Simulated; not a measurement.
Equilibrium properties in the ReO3 structure, computed with PBE (plane waves, PAW datasets (generated soft set 1); cutoff 420 eV), no spin polarisation, no spin–orbit coupling, Fermi–Dirac smearing of 0.061 eV, k-spacing 0.06 Å⁻¹:

```csv
crystal,a₀ (Å),V₀ (Å³/atom),B₀ (GPa)
SbO3,3.920,15.06,141
IO3,3.931,15.19,122
CsO3,4.237,19.01,49
LaO3,4.496,22.72,29
CeO3,4.336,20.37,50
SmO3,4.148,17.84,86
```

(1) Give the same for BaO3, TeO3, SnO3.

## Answers

(1) 
```tsv
crystal	a₀ (Å)	V₀ (Å³/atom)	B₀ (GPa)
BaO3	4.502	22.81	18.5
TeO3	3.844	14.20	124
SnO3	4.075	16.92	113
```

Model structures, not the usual forms at ambient conditions (metastable or hypothetical): SnO3, SbO3, TeO3, IO3, CsO3, BaO3, LaO3, CeO3, SmO3. Spin polarisation is left out, and a magnetic state may lie lower for SnO3, BaO3, LaO3, CeO3. The open f shell of SmO3 is treated without spin here, so this is a model state and not the ground state.
